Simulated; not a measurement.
## SbW: clamped-ion elastic tensor

The calculation used DFT PBE, scalar-relativistic, plane waves, PAW. Plane waves to 420 eV; Γ-centred k mesh 14×14×14; Fermi-Dirac smearing of 0.15 eV. No spin polarisation.

The cell, relaxed at this level:
```xyz
2
Lattice="0.0000 2.7795 2.7795 2.7795 0.0000 2.7795 2.7795 2.7795 0.0000" Properties=species:S:1:pos:R:3 pbc="T T T"
Sb    2.7795    2.7795    2.7795
W     0.0000    0.0000    0.0000
```

The cell was built by swapping an element in a database structure (itself possibly hypothetical) and relaxing; it need not be the stable form of this composition. In a metal, frequencies and elastic constants depend on the k mesh and the smearing, soft modes and shear constants most. Spin–orbit coupling is left out, which can shift energies with elements as heavy as these.

Q: Give the clamped-ion elastic constants (GPa, Voigt order xx yy zz yz xz xy, on the axes of the cell above).

A:
C11 = 291.4, C12 = 45.0, C13 = 45.0, C22 = 291.4, C23 = 45.0, C33 = 291.4, C44 = -54.5, C55 = -54.5, C66 = -54.5 GPa; the others vanish.

Timing: the PBE elastic-constant run behind this (2 atoms in its input) took 90 s (wall time) on one thread (processor not recorded). The program was a development build.
